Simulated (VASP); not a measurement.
Crystal: MgSe.

```xyz
32
Lattice="8.5067 0.0000 0.0000 -4.2533 7.3670 0.0000 0.0000 0.0000 13.7357" Properties=species:S:1:pos:R:3 pbc="T T T"
Mg    2.1267    1.2278    3.4224
Mg    2.1267    1.2278   10.2902
Mg    0.0000    4.9113    3.4224
Mg    0.0000    4.9113   10.2902
Mg    6.3800    1.2278    3.4224
Mg    6.3800    1.2278   10.2902
Mg    4.2533    4.9113    3.4224
Mg    4.2533    4.9113   10.2902
Mg    0.0000    2.4557    6.8563
Mg    0.0000    2.4557   13.7241
Mg   -2.1267    6.1392    6.8563
Mg   -2.1267    6.1392   13.7241
Mg    4.2533    2.4557    6.8563
Mg    4.2533    2.4557   13.7241
Mg    2.1267    6.1392    6.8563
Mg    2.1267    6.1392   13.7241
Se    2.1267    1.2278    6.0220
Se    2.1267    1.2278   12.8899
Se    0.0000    4.9113    6.0220
Se    0.0000    4.9113   12.8899
Se    6.3800    1.2278    6.0220
Se    6.3800    1.2278   12.8899
Se    4.2533    4.9113    6.0220
Se    4.2533    4.9113   12.8899
Se    0.0000    2.4557    2.5881
Se    0.0000    2.4557    9.4560
Se   -2.1267    6.1392    2.5881
Se   -2.1267    6.1392    9.4560
Se    4.2533    2.4557    2.5881
Se    4.2533    2.4557    9.4560
Se    2.1267    6.1392    2.5881
Se    2.1267    6.1392    9.4560
```

The cell was built by a generator and needn't be a form met in nature.

```yaml
Program: VASP 6.6.1
Task: phonon dispersion
Functional: PBE
Potentials_or_basis: VASP PAW PBE potentials, release 64 (Mg, Se)
Cutoff: 520 eV
k_mesh: 2 × 2 × 2
Occupations: gaussian, width 0.03 eV
Spin: no spin polarisation
Long-range_dipole_term: yes
Supercell_matrix: "[2, 0, 0, 0, 2, 0, 0, 0, 2]"
Further_INCAR_settings: LREAL = Auto; ALGO = Fast; EDIFF = 1e-07; IBRION = 6; POTIM = 0.015; NSW = 1
```

Is this structure dynamically stable at this level, and how far does the spectrum reach?

Yes, as far as this q mesh shows: no mode on the path is imaginary. The highest frequency is 327 cm⁻¹.

Phonon frequencies at the corners of the path (cm⁻¹, interpolated; i marks imaginary ones):
| point | frequencies |
| --- | --- |
| Γ | 0 0 0 51 51 160 252 257 257 262 282 327 |
| M | 48 77 79 103 141 157 249 250 251 257 284 295 |
| K | 85 85 93 121 142 142 247 247 264 266 266 284 |
| A | 35 35 35 35 106 106 259 259 259 259 306 306 |
| L | 64 64 67 67 160 160 249 249 253 253 304 304 |
| H | 52 52 113 113 154 154 245 245 275 275 282 282 |

A q mesh this small can miss soft modes between its points.

Caveat: the k mesh is coarse (spacing up to 0.43 Å⁻¹), so the values aren't converged.

The VASP run behind this took 8.2 min of wall time on 8 MPI ranks of Intel Xeon Platinum 8559C (Emerald Rapids). The command was `mpirun -np 8 vasp_std > vasp.out`. The host was shared, so the time is rough.
